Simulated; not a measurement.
Wanted: the native input for a run.

- Task: density of states
- Functional: LDA
- Potentials or basis: built-in PAW
- Cutoff: 420 eV (not typed: the program's choice for these potentials)
- k mesh: 10 × 10 × 6
- Occupations: fermi-dirac, width 0.05 eV
- Spin: no spin polarisation
- Hubbard terms: Cu d U = 8 eV
- Hubbard projectors: ortho-atomic (the default)
- Double counting: fll (the default)

Crystal: CuF2.

```xyz
3
Lattice="2.9367 0.0000 0.0000 -1.4683 2.5432 0.0000 0.0000 0.0000 4.7375" Properties=species:S:1:pos:R:3 pbc="T T T"
Cu    0.0000    0.0000    0.0000
F     0.0000    1.6955    1.1938
F     1.4683    0.8477    3.5436
```

The cell comes from a database or a generator and needn't be the stable form of this composition.

One way to write it, as run:

input.yaml

```yaml
crystal:
  lattice:
    - [2.93669213, 0.0, 0.0]
    - [-1.46834607, 2.54324999, 0.0]
    - [0.0, 0.0, 4.73749391]
  atoms:
    - { symbol: Cu, position: [0.0, 0.0, 0.0] }
    - { symbol: F, position: [0.3333333333, 0.6666666667, 0.252] }
    - { symbol: F, position: [0.6666666667, 0.3333333333, 0.748] }
hamiltonian:
  xc: lda
  pseudopotentials: { kind: paw }
  hubbard: { sites: [{ species: Cu, l: d, u_eff: 8.0 }] }
kpoints:
  mp_grid: { grid: [10, 10, 6] }
scf:
  occupations: { method: fermi_dirac, width: 0.05 }
  n_extra_bands: 7
output:
  forces: true
  stress: true
  eigenvalues: true
  dos: { projected: false, de: 0.05, nscf_kmesh: { grid: [15, 15, 9] } }
```

Potentials or basis: built-in PAW.

Launch:

```bash
$ dft run input.yaml --threads 2 --pin off --max-ram 5632MiB --backend cpu --events-out ev --progress --plain --runs-dir out
```

Results of the run:

The pressure is -7.0 GPa. The largest force is 1.006 eV/Å and the band gap on the k mesh is none (metal or under the smearing width). The density of states at the Fermi level is 17.14 states/eV per cell.

Caveat: the pressure holds a Pulay correction of +1.1 GPa for the finite cutoff; an odd number of electrons without spin polarisation forces a metal; a magnetic or distorted state may lie lower; the run has no spin polarisation; U without spin polarisation on a metal has little footing; the PAW data sets come from PBE, with cores solved anew for the run's functional, which leaves a small shift of forces and pressure.

It took 4.9 s on 2 threads of AMD EPYC 7R43 64-Core Processor (Zen 3) (shared host), peak memory 0.43 GiB.
